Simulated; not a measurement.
All numbers below come from DFT PBE, scalar-relativistic, plane waves, PAW. Cutoff 420 eV, Γ-centred meshes of about 0.25 Å⁻¹ or finer for metals and 0.3 Å⁻¹ for insulators (2π included), Gaussian smearing. No spin polarisation.

Temperature and zero-point effects are left out.

Compare these two cells of Ge₃As₂, each relaxed at this level.

A. Space group Cmce (No. 64), orthorhombic, a = 6.819 Å, b = 10.384 Å, c = 5.764 Å. Around Ge on a site of symmetry 2/m lie 2 As at 2.73 Å and 4 Ge at 2.76 Å; Ge on a site of symmetry 2 is surrounded by 4 As at 2.64–2.76 Å and 2 Ge at 2.76 Å; around As lie 5 Ge at 2.64–2.76 Å.

B. Space group P6_3/mmc (No. 194), hexagonal, a = 3.750 Å, c = 17.420 Å. Ge on a site of symmetry -6m2 is surrounded by 6 As at 2.82 Å; Ge on a site of symmetry 3m is surrounded by 3 As at 2.62 Å and 3 Ge at 3.07 Å; As is surrounded by 3 Ge at 2.62 Å and 3 Ge at 2.82 Å.

Question: Which is lower in energy, and by how much?

Answer: B is lower, by 30 meV/atom. A has space group Cmce (No. 64), 20.4 Å³/atom and no gap on its mesh; B has space group P6_3/mmc (No. 194), 21.2 Å³/atom and no gap. Counting As atoms around Ge (those within 1.25 times the shortest such distance or 1.15 times the sum of covalent radii; a slash parts the counts of unlike sites), A has Ge 2/4 and B has Ge 3/6. Even the lower one lies +0.18 eV/atom against the reference forms of the elements (uncorrected), so neither is stable at this level. Both come from trial cells of a structure search, whose lowest cell (Imm2, 23.0 Å³/atom) lies 61 meV/atom below the lower of the two.

The k mesh leaves some 4 meV/atom of noise in the energy of each metallic cell. No dispersion correction is applied, so the spacing and binding between layers, chains or molecules are poorly described (P6_3/mmc), and this can change margins and order among such cells. Cells relaxed within their symmetry can be saddle points. Some candidate types were left out of the draw beforehand, so a known form may be missing.

Time and hardware: 3 of the runs behind this (PBE cell relaxation; inputs of 5 to 10 atoms) took 3.9 to 8.3 min of wall time each, on one thread of AMD EPYC 7R43 (Zen 3). Launch command: `dft run input.yaml --threads 1 --pin off --max-ram 2560MiB --backend cpu --events-out ev --progress --plain --runs-dir out`. The hosts were shared, so the times are rough. The program was a development build.
